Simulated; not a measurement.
Computed with DFT PBE, scalar-relativistic, plane waves, PAW. Settings: cutoff 420 eV, Γ-centred meshes spaced at most about 0.3 Å⁻¹, and about 0.25 Å⁻¹ or finer for metals (2π included), Gaussian smearing. No spin polarisation.

Each guess is relaxed in cell and atoms at zero pressure, on a coarse mesh first where it starts far from rest and then on a converged one. The steps can't lower the symmetry of the start, but it can rise. Energies are static (0 K, no zero-point motion).

Two unrelaxed guesses for ZrAl5N6:

A.

```xyz
12
Lattice="3.3304 0.0000 0.0000 -1.6652 2.8842 0.0000 0.0000 0.0000 16.3156" Properties=species:S:1:pos:R:3 pbc="T T T"
Zr    0.0000    0.0000    0.0000
Al    1.6652    0.9614    2.7193
Al    0.0000    1.9228    5.4385
Al    0.0000    0.0000    8.1578
Al    1.6652    0.9614   10.8771
Al    0.0000    1.9228   13.5963
N     1.6652    0.9614   14.9560
N     0.0000    1.9228    1.3596
N     0.0000    0.0000    4.0789
N     1.6652    0.9614    6.7982
N     0.0000    1.9228    9.5174
N     0.0000    0.0000   12.2367
```

B.

```xyz
12
Lattice="3.2717 0.0000 0.0000 -1.6358 2.8333 0.0000 0.0000 0.0000 16.9067" Properties=species:S:1:pos:R:3 pbc="T T T"
Zr    1.6358    0.9444    8.4534
Al    0.0000    1.8889   11.2712
Al    0.0000    1.8889    0.0000
Al    0.0000    1.8889    5.6355
Al    1.6358    0.9444   14.0889
Al    1.6358    0.9444    2.8178
N     0.0000    0.0000    9.8622
N     0.0000    0.0000   15.4979
N     0.0000    0.0000    4.2267
N     0.0000    0.0000   12.6801
N     0.0000    0.0000    1.4088
N     0.0000    0.0000    7.0445
```

**Question.** Do they relax into the same structure? If not, which is lower?

**Answer.** No. A ends lower, by 0.45 eV/atom. A: P-3m1 at 13.1 Å³/atom → P-3m1 at 9.1 Å³/atom; B: P-6m2 at 13.1 Å³/atom → P-6m2 at 9.5 Å³/atom. Counting N atoms around Al and Zr (those within 1.25 times the shortest such distance or 1.15 times the sum of covalent radii), the end of A and the end of B both have Zr 6, Al 6. End of A. Conventional cell: a = 2.937 Å, c = 14.621 Å. Zr is surrounded by 6 N at 2.26 Å, 6 Zr at 2.94 Å and 6 Al at 3.12 Å; around Al on a site of symmetry 3m lie 6 N at 2.03–2.07 Å, 9 Al at 2.90–2.94 Å and 3 Zr at 3.12 Å; N on its first site is surrounded by 3 Al at 2.03 Å and 3 Zr at 2.26 Å; 4 more sites not described. End of B. Conventional cell: a = 2.913 Å, c = 15.550 Å. Around Zr lie 6 N at 2.24 Å, 6 Zr at 2.91 Å and 6 Al at 3.18 Å; Al on a site of symmetry 3m is surrounded by 6 N at 2.10–2.11 Å; around N on its first site lie 6 Al at 2.10–2.11 Å and 2 N at 2.49–2.53 Å; 4 more sites not described.

Ends held by symmetry can be saddle points. A magnetic state wasn't ruled out in cells without spin, among them P-3m1, P-6m2.
